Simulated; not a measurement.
**YbO: from a first guess to the relaxed wurtzite type**

First guess:

```xyz
4
Lattice="3.6029 0.0000 0.0000 -1.8015 3.1202 0.0000 0.0000 0.0000 5.8728" Properties=species:S:1:pos:R:3 pbc="T T T"
Yb    0.0000    2.0801    0.0000
Yb    1.8015    1.0401    2.9364
O     0.0000    2.0801    2.2082
O     1.8015    1.0401    5.1445
```

Level of theory: DFT, PBE, PAW with the program's default frozen-core files, scalar-relativistic.

Cell and atoms relax within the symmetry of the start on a 11×11×6 k mesh with 0.03 eV Fermi–Dirac smearing.

The start is built from a prototype, known or not as a phase of this compound; the cutoff is 420 eV.

Where the f shell is localised, expect the real compound to differ from this run without U.

Spin–orbit coupling is left out, though it moves levels of the heavy atoms by tenths of an eV or more.

(1) What is the pressure of the first guess?

(2) What does it relax to?

(3) How much energy does the relaxation release?

## Answers

(1) 7.90 GPa.

(2) a = 3.751 Å, b = 3.751 Å, c = 5.840 Å, α = 90.00°, β = 90.00°, γ = 120.00° (conventional cell), 17.78 Å³ per atom:
```xyz
4
Lattice="3.7505 0.0000 0.0000 -1.8753 3.2480 0.0000 0.0000 0.0000 5.8396" Properties=species:S:1:pos:R:3 pbc="T T T"
Yb    0.0000    2.1654   -0.0333
Yb    1.8753    1.0827    2.8865
O     0.0000    2.1654    2.2290
O     1.8753    1.0827    5.1488
```

(3) 35 meV/atom.

Timing: the run behind this (4 atoms in its input) took 2.5 min on one thread of Arm Neoverse V2. Command: `dft run input.yaml --threads 1 --pin off --max-ram 3072MiB --backend cpu --events-out ev --progress --plain --runs-dir out`. The host was shared, so the time is rough. The program was a development build.
